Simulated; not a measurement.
The cell is CaZn3S4 as one 8-atom ordering (I4/mmm) on the rocksalt lattice; cell and atoms were relaxed with r2SCAN. It is tetragonal, I4/mmm (No. 139); conventional cell a = 5.357 Å, c = 10.115 Å, 18.14 Å³ an atom. Around Ca lie 6 S at 2.68–2.72 Å; around S lie 5 Zn at 2.34–2.69 Å and 1 Ca at 2.72 Å; around Zn lie 6 S at 2.53–2.69 Å; around S lie 4 Zn at 2.53–2.68 Å and 2 Ca at 2.68 Å; around Zn lie 6 S at 2.34–2.68 Å.

```xyz
8
Lattice="-2.6784 2.6784 5.0575 2.6784 -2.6784 5.0575 2.6784 2.6784 -5.0575" Properties=species:S:1:pos:R:3 pbc="T T T"
Ca    0.0000    0.0000    0.0000
S     0.0000    0.0000    7.3939
Zn    2.6784    0.0000    2.5287
S     2.6784    0.0000    0.0000
Zn    0.0000    0.0000    5.0575
S     0.0000    0.0000    2.7210
Zn    0.0000    2.6784    2.5287
S     0.0000    2.6784    0.0000
```

3 runs of the program on this cell differ in the functional (and in the settings that go with it). Levels are in eV from each run's valence top; v1 is the last filled band, c1 the first empty one.

Run A, mean stress +1.7 GPa (compression positive):

| point | v4 | v3 | v2 | v1 | c1 | c2 |
| --- | --- | --- | --- | --- | --- | --- |
| Γ | -1.75 | -0.79 | -0.21 | -0.21 | 0.35 | 2.64 |
| X | -0.57 | -0.38 | -0.23 | 0.00 | 3.60 | 3.71 |
| P | -0.47 | -0.41 | -0.41 | -0.24 | 4.20 | 4.20 |

Run B, mean stress +0.5 GPa (compression positive):

| point | v4 | v3 | v2 | v1 | c1 | c2 |
| --- | --- | --- | --- | --- | --- | --- |
| Γ | -1.92 | -0.77 | -0.19 | -0.19 | 1.37 | 3.80 |
| X | -0.60 | -0.42 | -0.29 | 0.00 | 4.69 | 4.78 |
| P | -0.56 | -0.44 | -0.44 | -0.30 | 5.27 | 5.39 |

Run C, mean stress 0.0 GPa (compression positive):

| point | v4 | v3 | v2 | v1 | c1 | c2 |
| --- | --- | --- | --- | --- | --- | --- |
| Γ | -1.79 | -0.80 | -0.21 | -0.21 | 0.84 | 3.22 |
| X | -0.55 | -0.39 | -0.23 | 0.00 | 4.08 | 4.26 |
| P | -0.44 | -0.42 | -0.42 | -0.24 | 4.71 | 4.71 |

Task: Match the runs to PBE, r2SCAN, HSE06.

Result: A is PBE, B is HSE06, C is r2SCAN. In order of the gap: PBE none (overlap 0.26), r2SCAN 0.18, HSE06 0.74 eV. The stress vanishes for r2SCAN, which relaxed the cell.

Spin-unpolarised throughout. Whether this structure exists isn't addressed.

The program warns that its thresholds are loose for a hybrid's stress.

Where bands overlap, v1 and c1 are numbered by the electron count and aren't everywhere filled or empty.

Where bands overlap the cell is a metal at that level, and these k meshes limit energies, forces and stress. Overlaps of a few tenths of an eV in semilocal functionals can be an artefact that a hybrid or GW lifts.

The meshes of the hybrids are coarse, so their gaps aren't converged to the digits shown.
